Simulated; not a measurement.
Theory: DFT PBE, scalar-relativistic, plane waves, PAW. All cells share a 420 eV cutoff and Γ-centred k meshes spaced at most about 0.3 Å⁻¹ (about 0.25 or finer for metals, 2π included). No spin polarisation.

Each guess is relaxed in cell and atoms at zero pressure, on a coarse mesh first where it starts far from rest and then on a converged one. The steps can't lower the symmetry of the start, but it can rise. Energies are static (0 K, no zero-point motion).

Two unrelaxed guesses for LaLu₂N₃:

A.

```
CELL_PARAMETERS angstrom
3.99534 0.00000 0.00000
-1.99767 3.46006 0.00000
0.00000 0.00000 8.41411
ATOMIC_POSITIONS crystal
La 0.66667 0.33333 0.00000
Lu 0.33333 0.66667 0.24624
Lu 0.33333 0.66667 0.75376
N 0.66667 0.33333 0.50000
N 0.00000 0.00000 0.00000
N 0.00000 0.00000 0.50000
```

B.

```
CELL_PARAMETERS angstrom
5.47515 0.00000 0.00000
-2.73758 4.74162 0.00000
0.00000 0.00000 4.62229
ATOMIC_POSITIONS crystal
La 0.00000 0.00000 0.50000
Lu 0.33333 0.66667 0.50000
Lu 0.66667 0.33333 0.50000
N 0.50000 0.00000 0.00000
N 0.00000 0.50000 0.00000
N 0.50000 0.50000 0.00000
```

Task: Do they relax into the same structure? If not, which is lower?

Result: No. B ends lower, by 0.88 eV/atom. A: P-6m2 at 19.4 Å³/atom → P-6m2 at 20.3 Å³/atom; B: P6/mmm at 20.0 Å³/atom → P6/mmm at 15.7 Å³/atom. Counting N atoms around La and Lu (those within 1.25 times the shortest such distance or 1.15 times the sum of covalent radii, 1.27 where that leaves under three; the shortest distance is added where it exceeds 1.18 times the sum of covalent radii), the end of A has La 3, Lu 6 and the end of B has La 12 from 3.3 Å, Lu 6. End of A. Conventional cell: a = 3.814 Å, c = 9.669 Å. Around La lie 3 N at 2.20 Å, 6 La at 3.81 Å and 6 Lu at 4.14 Å; Lu is surrounded by 6 N at 2.57 Å, 1 Lu at 2.66 Å, 6 Lu at 3.81 Å, 3 La at 4.14 Å and 3 N at 4.14 Å; N on its first site is surrounded by 3 N at 2.20 Å and 6 Lu at 2.57 Å; 2 more sites not described. End of B. Conventional cell: a = 5.934 Å, c = 3.092 Å. Around La lie 2 La at 3.09 Å, 12 N at 3.35 Å and 6 Lu at 3.43 Å; Lu is surrounded by 6 N at 2.31 Å, 2 Lu at 3.09 Å, 3 La at 3.43 Å and 3 Lu at 3.43 Å; around N lie 4 Lu at 2.31 Å, 6 N at 2.97–3.09 Å and 4 La at 3.35 Å.

Ends held by symmetry can be saddle points. Neither end is the lowest form computed: that has La and Lu ordered on rock salt sites, space group P-3m1 (No. 164) and lies 0.76 eV/atom below the better end. Some types were kept out of the candidates beforehand, so the set may lack a known form.
